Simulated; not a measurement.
BaCaS2, ordered on the rocksalt lattice (P4/mmm) with 4 atoms a cell, relaxed with r2SCAN. It is tetragonal, P4/mmm (No. 123); conventional cell a = 4.334 Å, c = 6.119 Å, 28.73 Å³ an atom. Ca has 6 S at 3.06 Å; S has 2 Ca at 3.06 Å and 4 Ba at 3.06 Å; Ba has 6 S at 3.06 Å; S has 2 Ba at 3.06 Å and 4 Ca at 3.06 Å.

The axes x, y and z are those of this cell:
```yaml
crystal:
  lattice:
    - [4.33376, 0.00000, 0.00000]
    - [0.00000, 4.33376, 0.00000]
    - [0.00000, 0.00000, 6.11864]
  atoms:
    - { symbol: Ca, position: [0.00000, 0.00000, 0.00000] }
    - { symbol: S, position: [0.00000, 0.00000, 0.50000] }
    - { symbol: Ba, position: [0.50000, 0.50000, 0.50000] }
    - { symbol: S, position: [0.50000, 0.50000, 0.00000] }
```

Unstrained: The PBE gap is direct at Γ: 2.221 eV. With r2SCAN the gap is 2.604 eV and direct, at Γ. HSE06 gives a direct gap of 3.203 eV at Γ. Meshes: PBE 6×6×4, r2SCAN 6×6×4, HSE06 4×4×4. Strains are changes of length per length, and xy shears are angles. After each strain the atoms were relaxed again with r2SCAN within the symmetry that the strain leaves, so tilts or polar shifts that break it weren't tested; points keep the names that they have in the unstrained zone. (Calculated; spin-unpolarised; the phase may be known or hypothetical.)

**Question.** For epitaxial +1.0 % in the xy plane, how far does the free direction move, and what happens to the gap?

**Answer.** The normal strain at zero normal stress is -0.35 %, 0.35 of the in-plane strain with the sign turned. PBE: the gap goes from 2.221 to 2.224 eV (+0.003 eV); with r2SCAN the top three valence levels at Γ, grouped 2+1 from the top over 18 meV, become 1+2 over 45 meV. r2SCAN: the gap goes from 2.604 to 2.607 eV (+0.003 eV). HSE06: the gap goes from 3.203 to 3.211 eV (+0.008 eV).

**Question.** Apply xy shear, engineering strain (angle) -2.77 %. How far does the gap move, against the unstrained cell?

**Answer.** PBE: the gap goes from 2.221 to 2.149 eV (-0.072 eV); with r2SCAN the top three valence levels at Γ, grouped 2+1 from the top over 18 meV, become 1+1+1 over 147 meV. r2SCAN: the gap goes from 2.604 to 2.527 eV (-0.077 eV). HSE06: the gap goes from 3.203 to 3.134 eV (-0.069 eV). The r2SCAN energy rises by 3.1 meV an atom.

The runs are scalar-relativistic, without spin-orbit coupling.

The meshes of the hybrids are coarse, so their gaps aren't converged to the digits shown.

The splittings at Γ are without spin-orbit coupling, which regroups them where it is of like size or larger.

Wall time of the runs with 4 atoms in the input: PBE single point (2 runs), 1.4 to 1.5 s each on 4 threads; r2SCAN single point (3 runs), 2.7 to 7.5 s each on 2 to 4 threads; PBE band structure, 5.5 s on 2 threads; PBE relaxation, 9.5 s on 2 threads; r2SCAN relaxation, 19 s on 2 threads; HSE06 single point (3 runs), 30 to 91 s each on 2 to 4 threads. They ran on Arm Neoverse V1 (where recorded). Launch command of the longest: `dft run input.yaml --threads 2 --pin off --max-ram 2211MiB --backend cpu --events-out ev --progress --plain --runs-dir out`. This isn't a like-for-like benchmark. Some hosts were shared, so the times are rough. The program was a development build.
